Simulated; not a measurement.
Computed with DFT PBE, scalar-relativistic, plane waves, PAW. Each cell gets a short relaxation within its symmetry: 420 eV, a coarse mesh through Γ, smearing of 0.2 eV, at most 16 steps to 0.08 eV/Å and 0.8 GPa. No spin polarisation. Energies are free energies per atom, good to about 0.1 eV/atom between metallic cells, end volumes are rough, and groups of ends are read at 0.1 Å.

Two unrelaxed guesses for Sn4P:

A.

```
CELL_PARAMETERS angstrom
3.97000 0.00000 0.00000
-1.98500 3.43812 0.00000
0.00000 0.00000 9.23000
ATOMIC_POSITIONS crystal
Sn 0.66667 0.33333 0.84300
Sn 0.33333 0.66667 0.15700
Sn 0.66667 0.33333 0.39000
Sn 0.33333 0.66667 0.61000
P 0.00000 0.00000 0.00000
```

B.

```
CELL_PARAMETERS angstrom
-2.67541 2.67541 4.67616
2.67541 -2.67541 4.67616
2.67541 2.67541 -4.67616
ATOMIC_POSITIONS crystal
Sn 0.50000 0.00000 0.50000
Sn 0.00000 0.50000 0.50000
Sn 0.75000 0.25000 0.50000
Sn 0.25000 0.75000 0.50000
P 0.50000 0.50000 0.00000
```

Question: Which is lower as given, and which after relaxing?

Answer: As given, A is lower by 1.54 eV/atom. Relaxed, A is lower by 0.39 eV/atom, so the order holds. A goes from P-3m1 at 25.2 Å³/atom to P-3m1 at 26.8 Å³/atom and gains 0.03 eV/atom. B goes from I4/mmm at 26.8 Å³/atom to I4/mmm at 31.6 Å³/atom and gains 1.18 eV/atom. The closest pair in A goes from Sn–P at 2.71 Å to Sn–P at 2.80 Å. The closest pair in B goes from Sn–Sn at 2.34 Å to Sn–P at 2.57 Å. At the end: counting Sn atoms around P (those within 1.25 times the shortest such distance or 1.15 times the sum of covalent radii), A has P 6 and B has P 4.

Run times: of two of the runs behind this (PBE cell relaxation; inputs of 5 atoms), the shorter took 14 s of wall time and the longer 37 s, on one thread of Intel Xeon at 2.7 GHz. Launch command: `dft run input.yaml --threads 1 --pin off --max-ram 2560MiB --backend cpu --events-out ev --progress --plain --runs-dir out`. The hosts were shared, and the program was a development build.
